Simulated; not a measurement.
**V, dhcp: geometry optimisation**

The calculation used DFT, LDA (PW92), plane waves (420 eV) with PAW, scalar-relativistic. The PAW files were generated under PBE, with cores re-solved for the functional.

k-point mesh 13×13×4, Fermi-Dirac smearing 0.1 eV, no spin polarisation. Cell and atoms relax.

Starting structure:

```yaml
crystal:
  lattice:
    - [2.6940739632, 0.0, 0.0]
    - [-1.3470369816, 2.3331364918, 0.0]
    - [0.0, 0.0, 8.7988455638]
  atoms:
    - { symbol: V, position: [0.0, 0.0, 0.0] }
    - { symbol: V, position: [0.0, 0.0, 0.5] }
    - { symbol: V, position: [0.3333333333, 0.6666666667, 0.25] }
    - { symbol: V, position: [0.6666666667, 0.3333333333, 0.75] }
hamiltonian:
  xc: lda
  pseudopotentials:
    kind: paw
    paw:
      V: "pseudopotentials/V.paw"
basis:
  ecutwfc: 420
  fft_grid_basis: typed
kpoints:
  mp_grid: { grid: [13, 13, 4], shift: [0, 0, 0] }
magnetization:
  spin_polarized: false
scf:
  occupations: { method: fermi_dirac, width: 0.1 }
relax:
  max_steps: 60
  f_tol: 0.01
  cell: {}
```

Task: The pressure at the start is -11.5 GPa. By how much does the volume change?

Result: From 13.83 to 12.91 Å³ per atom, -6.7 %. The final cell has a = 2.545 Å, c = 9.206 Å (c/a = 3.618).

Task: How much energy does the relaxation gain?

Result: 53.8 meV per atom.

Path of the relaxation (the plane waves are chosen anew near the end, which can shift the energy a little):

| step | E − E(final) (meV/atom) | V (Å³/atom) | P (GPa) | max force (eV/Å) |
| --- | --- | --- | --- | --- |
| 0 | 53.80 | 13.827 | -11.49 | 0.000 |
| 1 | 19.27 | 12.727 | 3.71 | 0.000 |
| 2 | 13.68 | 12.927 | 0.36 | 0.000 |
| 3 | 4.89 | 13.077 | -2.31 | 0.000 |
| 4 | 0.06 | 12.904 | 0.04 | 0.000 |
| 5 | 0.01 | 12.904 | 0.03 | 0.000 |
| 6 | 0.00 | 12.906 | 0.00 | 0.000 |
| 7 | 0.00 | 12.906 | 0.00 | 0.000 |

Time and hardware: the run behind this (4 atoms in its input) took 10 s of wall time on 2 threads of AMD EPYC 9R45 (Zen 5). Command: `dft run input.yaml --threads 2 --pin off --max-ram 5120MiB --backend cpu --events-out ev --progress --plain --runs-dir out`. The host was shared, so the time is rough. The program was a development build.
